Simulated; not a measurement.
# Lattice vibrations of Li₅Sn₂ at Γ

Method: DFT PBE, scalar-relativistic, plane waves, PAW. Settings: 420 eV plane-wave cutoff, Γ-centred 12×12×12 mesh, Gaussian smearing of 0.10 eV. No spin polarisation. Phonons by linear response, acoustic sum rule imposed.

Relaxed structure:
```
Li Sn
1.0
     2.35854    1.36170    6.59470
    -2.35854    1.36170    6.59470
     0.00000   -2.72341    6.59470
Li Sn
5 2
Direct
  0.50000 0.50000 0.50000
  0.64558 0.64558 0.64558
  0.21410 0.21410 0.21410
  0.78590 0.78590 0.78590
  0.35442 0.35442 0.35442
  0.92620 0.92620 0.92620
  0.07380 0.07380 0.07380
```

It was reached by relaxing an invented guess, and it needn't be the stable form of this composition. In a metal, frequencies depend on the k mesh and the smearing, soft modes most. Spin–orbit coupling is left out, which matters for heavy elements.

(1) Is this structure stable against zone-centre distortions?

(2) List the optical modes at Γ (i marks imaginary ones).

## Answers

(1) Yes, at Γ: no optical mode is imaginary. Strains and other wave vectors aren't tested by this run.

(2)
```csv
frequency (cm⁻¹),degeneracy
57,2
147,1
157,1
183,2
240,2
241,1
281,1
313,2
332,2
335,2
350,1
362,1
```

The PBE phonon run behind this took 11 min (wall time) on 3 threads of Arm Neoverse V2, with a peak memory of 5.1 GiB. Command: `dft run input.yaml --threads 3 --pin off --max-ram 7680MiB --backend cpu --events-out ev --progress --plain --runs-dir out`. The host was shared with other jobs. The program was a development build.
